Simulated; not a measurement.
Computed with an electronic-structure code, DFT PBE, scalar-relativistic, plane waves, PAW. All cells share a 420 eV cutoff and Γ-centred k meshes spaced at most about 0.3 Å⁻¹ (about 0.25 or finer for metals, 2π included). No spin polarisation.

Each guess is relaxed in cell and atoms at zero pressure, on a coarse mesh first where it starts far from rest and then on a converged one. The steps can't lower the symmetry of the start, but it can rise. Energies are static (0 K, no zero-point motion).

Two unrelaxed guesses for RbNa3Te2:

A.

```cif
data_structure
_symmetry_space_group_name_H-M 'P-3m1'
_symmetry_Int_Tables_number 164
_cell_length_a 4.3611
_cell_length_b 4.3611
_cell_length_c 10.7582
_cell_angle_alpha 90.000
_cell_angle_beta 90.000
_cell_angle_gamma 120.000
_cell_volume 177.20
loop_
_atom_site_label
_atom_site_type_symbol
_atom_site_symmetry_multiplicity
_atom_site_Wyckoff_symbol
_atom_site_fract_x
_atom_site_fract_y
_atom_site_fract_z
_atom_site_occupancy
Rb1 Rb 1 a 0.00000 0.00000 0.00000 1
Na1 Na 2 d 0.33333 0.66667 0.16576 1
Na2 Na 1 b 0.00000 0.00000 0.50000 1
Te1 Te 2 d 0.33333 0.66667 0.66867 1
```

B.

```cif
data_structure
_symmetry_space_group_name_H-M 'P6/mmm'
_symmetry_Int_Tables_number 191
_cell_length_a 6.3765
_cell_length_b 6.3765
_cell_length_c 4.9595
_cell_angle_alpha 90.000
_cell_angle_beta 90.000
_cell_angle_gamma 120.000
_cell_volume 174.63
loop_
_atom_site_label
_atom_site_type_symbol
_atom_site_symmetry_multiplicity
_atom_site_Wyckoff_symbol
_atom_site_fract_x
_atom_site_fract_y
_atom_site_fract_z
_atom_site_occupancy
Rb1 Rb 1 a 0.00000 0.00000 0.00000 1
Na1 Na 3 g 0.50000 0.00000 0.50000 1
Te1 Te 2 c 0.66667 0.33333 0.00000 1
```

Question: Where do they end, and which end is lower?

Answer: A ends lower, by 185 meV/atom. A: P-3m1 at 29.5 Å³/atom → P-3m1 at 34.4 Å³/atom; B: P6/mmm at 29.1 Å³/atom → P6/mmm at 37.3 Å³/atom. Counting Te atoms around Na and Rb (those within 1.25 times the shortest such distance or 1.15 times the sum of covalent radii, 1.27 where that leaves under three; the shortest distance is added where it exceeds 1.18 times the sum of covalent radii; a slash parts the counts of unlike sites), the end of A has Rb 6, Na 4/6 and the end of B has Rb 6 from 4.3 Å, Na 4. End of A. Conventional cell: a = 5.255 Å, c = 8.627 Å. Around Rb lie 6 Te at 3.90 Å and 8 Na at 4.22–4.31 Å; around Na on a site of symmetry 3m lie 4 Te at 3.07–3.24 Å, 3 Na at 3.33 Å, 3 Na at 4.09 Å and 3 Rb at 4.22 Å; around Te lie 4 Na at 3.07–3.24 Å, 3 Na at 3.56 Å and 3 Rb at 3.90 Å; 1 more site not described. End of B. Conventional cell: a = 7.524 Å, c = 4.565 Å. Rb is surrounded by 6 Te at 4.34 Å, 12 Na at 4.40 Å and 2 Rb at 4.57 Å; Na has 4 Te at 3.15 Å, 4 Na at 3.76 Å and 4 Rb at 4.40 Å; Te has 6 Na at 3.15 Å, 3 Rb at 4.34 Å and 5 Te at 4.34–4.57 Å.

Ends held by symmetry can be saddle points. These runs have no spin–orbit coupling, which can matter for Te.
